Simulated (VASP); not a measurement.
# MnO₂: DFT+U run

MnO₂, P6_3/mmc (no. 194), 6 atoms in the cell. R2SCAN, DFT+U; PAW potentials Mn_pv, O (PBE set).

U: 4 eV on Mn d; Moments started: antiparallel; LDAUTYPE: 2.

## Input

INCAR:
```
ALGO     = Normal         # electronic algorithm
AMIX     = 0.2          
AMIX_MAG = 0.8          
BMIX     = 1E-4         
BMIX_MAG = 1E-4         
EDIFF    = 1E-6           # SCF threshold, eV
ENCUT    = 700            # plane-wave cutoff, eV
ISIF     = 2              # what is computed and relaxed
ISMEAR   = 0              # smearing method
ISPIN    = 2              # spin polarisation
LASPH    = T              # aspherical terms in the spheres
LCHARG   = F              # write CHGCAR
LDAU     = T              # DFT+U
LDAUJ    = 0 0          
LDAUL    = 2 -1           # shell
LDAUPRINT= 1            
LDAUTYPE = 2            
LDAUU    = 4 0            # U, eV
LMAXMIX  = 4              # l up to which the mixer works
LMIXTAU  = T            
LORBIT   = 11             # projections on sites
LREAL    = F              # projectors in reciprocal space
LWAVE    = F              # write WAVECAR
MAGMOM   = 5 -5 0 0 0 0   # initial moments
METAGGA  = R2SCAN         # meta-GGA
NELM     = 200            # most SCF steps
PREC     = Accurate       # precision mode
SIGMA    = 0.05           # smearing width, eV
```

KPOINTS:
```
Automatic mesh
0
Gamma
  13 13 4
  0 0 0
```

POSCAR:
```
MnO2
1.0
    2.8549554371      0.0000000000      0.0000000000
   -1.4274777185      2.4724639352      0.0000000000
    0.0000000000      0.0000000000     10.2217427273
Mn O
2 4
Direct
    0.0000000000      0.0000000000      0.5000000000
    0.0000000000      0.0000000000      0.0000000000
    0.6666666667      0.3333333333      0.4068564500
    0.6666666667      0.3333333333      0.0931435500
    0.3333333333      0.6666666667      0.5931435500
    0.3333333333      0.6666666667      0.9068564500
```

Commands:
```
cat potpaw_PBE.64/Mn_pv/POTCAR potpaw_PBE.64/O/POTCAR > POTCAR
mpirun -np 4 vasp_std > vasp.out
```

## Result

- Gap (eV): 2.35
- Largest site moment (muB): 3.27

The moments started antiparallel.

Limits: The series keep one set of starting moments; the moments are antiparallel here, which needn't be the real order.

VASP 6.6.1 took 263 s on 4 cores (Intel Xeon 6975P-C (Granite Rapids)), a shared host.
